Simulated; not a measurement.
input.yaml

```yaml
crystal:
  lattice:
    - [0.0, 2.1103341506, 2.1103341506]
    - [2.1103341506, 0.0, 2.1103341506]
    - [2.1103341506, 2.1103341506, 0.0]
  atoms:
    - { symbol: Nb, position: [0.0, 0.0, 0.0] }
hamiltonian:
  xc: pbe
  pseudopotentials:
    kind: paw
    paw:
      Nb: "pseudopotentials/Nb.paw"
basis:
  ecutwfc: 420
  fft_grid_basis: typed
kpoints:
  mp_grid: { grid: [21, 21, 21], shift: [0, 0, 0] }
magnetization:
  spin_polarized: false
scf:
  occupations: { method: fermi_dirac, width: 0.1 }
```

and its output:

```
Engine: dft, x86_64-unknown-linux-gnu
Pseudopotentials: kind: paw
Pseudopotential: Nb, paw, valence charge 13, recommended cutoff 420 eV (normal) 
Functional definition: PBE
  parameter kappa = 0.804
  parameter beta = 0.06672455060314922
  exchange = pbe_x(kappa = kappa, mu = beta*pi^2/3)
  correlation = pbe_c(beta = beta)
Crystal: 1 atoms, lattice volume = 18.797 Å³
Basis set: ecut = 420 eV, 339 PW (Γ)
Bands: 11, of which v1, the nominal top of the filled ones, is band 7 counted from 1 (6 counted from 0)
Symmetry: 48 space group operations
Space group: Fm-3m (ITA 225), of the structure as read, at distance tolerance 2.7e-5 Å
k-points: 286 of 9261
Non-local potential: Nb, projectors of the file, l = 0: 3, l = 1: 2, l = 2: 2, l = 3: 1
PAW form: soft (Blöchl's): semilocal exchange-correlation on the pseudo side does not see the compensation charge
PAW one-centre angular grid: Nb, 590 points (default); XC on 64 Gauss nodes
Initial density: superposition of atomic densities (neutral atoms: chi_scale 0, normalization atom), corrected by the library's trained network
Initial wavefunctions: pseudopotential atomic-orbital guess
Functional: x = pbe(κ = 0.804, μ = 0.2195149727645171), c = pbe(β = 0.06672455060314922)
SCF iter   1: F=—  HF=-4551.984332 eV  |F-HF|=—  |Δ(HF+E_count)|=         —  Δρ=2.52e-3  dr2=3.69e-4  ethr=1.77e-3  ⟨swp⟩=5.0  Hψ=18398  notcnv=0
SCF iter   2: F=—  HF=-4551.984526 eV  |F-HF|=—  |Δ(HF+E_count)|=   1.94e-4  Δρ=1.32e-3  dr2=1.03e-4  ethr=2.84e-6  ⟨swp⟩=2.6  Hψ=7038  notcnv=0
SCF iter   3: F=—  HF=-4551.984618 eV  |F-HF|=—  |Δ(HF+E_count)|=   9.24e-5  Δρ=1.93e-4  dr2=3.27e-6  ethr=7.94e-7  ⟨swp⟩=2.5  Hψ=4638  notcnv=0
SCF iter   4: F=—  HF=-4551.984617 eV  |F-HF|=—  |Δ(HF+E_count)|=   1.04e-6  Δρ=6.94e-5  dr2=3.20e-7  ethr=2.51e-8  ⟨swp⟩=2.6  Hψ=5074  notcnv=0
iter 5 did not close the SCF: its close was put off for the readings that it lacked (scf_convergence_deferred on its scf_iter line)
SCF iter   5: F=-4551.984617 eV  HF=-4551.984617 eV  |F-HF|=1.62e-8  |Δ(HF+E_count)|=   1.05e-7  Δρ=2.00e-5  dr2=3.05e-8  ethr=2.46e-9  ⟨swp⟩=1.0  Hψ=3141  notcnv=0
SCF iter   6: F=-4551.984617 eV  HF=-4551.984617 eV  |F-HF|=6.28e-11  |Δ(HF+E_count)|=   8.27e-9  Δρ=1.39e-6  dr2=1.18e-10  ethr=2.34e-10  ⟨swp⟩=1.0  Hψ=9285  notcnv=0
SCF 1 converged in 6 iterations: F = -4551.984617 eV  dr2 = 1.18e-10
SCF converged after 6 iterations
Free energy (F): -4551.984617 eV
Harris-Foulkes:  -4551.984617 eV  (|F-HF|=6.28e-11)
Internal energy: -4551.933948 eV  (E = F + TS)
E sigma→0 (E₀):  -4551.959283 eV
Entropy (-TS):   -0.050669 eV (-50.669 meV/atom)
Fermi energy:    17.278443 eV
--- Per-component energies (eV) ---
  E_band       = -78.585688
  E_kinetic    = 393.942687
  E_local      = -718.275150  (includes V_loc(G=0)·N_el)
  E_nonlocal   = 119.597921
  E_hartree    = 223.094125
  E_xc         = -175.246853
  E_vxc        = -212.537875  (∫ρ·V_xc dr)
  E_paw        = -3073.283774  (= ΣΔE_a)
  E_vpaw       = -107.501404  (= ΣTr[D̂ρ^β])
  E_aug_tail   = 0.000008  (compensation charges beyond the density's cutoff)
  E_ewald      = -1321.762912
  E_smearing   = -0.050669  (= −TS)
  E_closure    = 0.000000  (closes the sum)
  Σ components = -4551.984617   (vs F -4551.984617, Δ=0.00e0)
```

Launched by

```sh
dft run input.yaml --threads 1 --pin off --max-ram 3584MiB --backend cpu --events-out ev --progress --plain --runs-dir out
```

On 1 thread of Intel(R) Xeon(R) Platinum 8259CL CPU @ 2.50GHz (Skylake/Cascade Lake) (shared host) this took about 3.8 s of wall time and 3.8 s of CPU time.
